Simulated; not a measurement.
The calculation used DFT PBE, scalar-relativistic, plane waves, PAW. Settings: cutoff 420 eV, Γ-centred meshes spaced at most about 0.3 Å⁻¹, and about 0.25 Å⁻¹ or finer for metals (2π included), Gaussian smearing. No spin polarisation.

All energies are static (0 K, no zero-point motion).

Two forms of In7S were relaxed alike.

A.

```cif
data_structure
_symmetry_space_group_name_H-M 'P-3m1'
_symmetry_Int_Tables_number 164
_cell_length_a 3.6892
_cell_length_b 3.6892
_cell_length_c 38.3161
_cell_angle_alpha 90.000
_cell_angle_beta 90.000
_cell_angle_gamma 120.000
_cell_volume 451.62
loop_
_atom_site_label
_atom_site_type_symbol
_atom_site_symmetry_multiplicity
_atom_site_Wyckoff_symbol
_atom_site_fract_x
_atom_site_fract_y
_atom_site_fract_z
_atom_site_occupancy
In1 In 2 c 0.00000 0.00000 0.96308 1
In2 In 2 d 0.66667 0.33333 0.85187 1
In3 In 2 c 0.00000 0.00000 0.78528 1
In4 In 2 d 0.33333 0.66667 0.72140 1
In5 In 2 d 0.66667 0.33333 0.65824 1
In6 In 2 c 0.00000 0.00000 0.59497 1
In7 In 2 d 0.66667 0.33333 0.46822 1
S1 S 2 d 0.33333 0.66667 0.92746 1
```

B.

```cif
data_structure
_symmetry_space_group_name_H-M 'P4/nmm:1'
_symmetry_Int_Tables_number 129
_cell_length_a 4.0774
_cell_length_b 4.0774
_cell_length_c 26.1175
_cell_angle_alpha 90.000
_cell_angle_beta 90.000
_cell_angle_gamma 90.000
_cell_volume 434.21
loop_
_atom_site_label
_atom_site_type_symbol
_atom_site_symmetry_multiplicity
_atom_site_Wyckoff_symbol
_atom_site_fract_x
_atom_site_fract_y
_atom_site_fract_z
_atom_site_occupancy
In1 In 2 c 0.00000 0.50000 0.53311 1
In2 In 2 c 0.50000 0.00000 0.59485 1
In3 In 2 c 0.00000 0.50000 0.79588 1
In4 In 2 c 0.50000 0.00000 0.72310 1
In5 In 2 c 0.00000 0.50000 0.94046 1
In6 In 2 c 0.00000 0.50000 0.15108 1
In7 In 2 c 0.50000 0.00000 0.33887 1
S1 S 2 c 0.00000 0.50000 0.04810 1
```

Question: Which would you expect to be lower, and how large is the difference?

Answer: They are level within the accuracy (4 meV/atom apart, with A the lower in these runs). A has space group P-3m1 (No. 164), 28.2 Å³/atom and no gap on its mesh; B has space group P4/nmm (No. 129), 27.1 Å³/atom and no gap. Counting In atoms around S (those within 1.25 times the shortest such distance or 1.15 times the sum of covalent radii, 1.27 where that leaves under three), A has S 3 and B has S 6. Both come from invented guesses.

The k mesh leaves some 4 meV/atom of noise in the energy of each metallic cell. Cells relaxed within their symmetry can be saddle points.
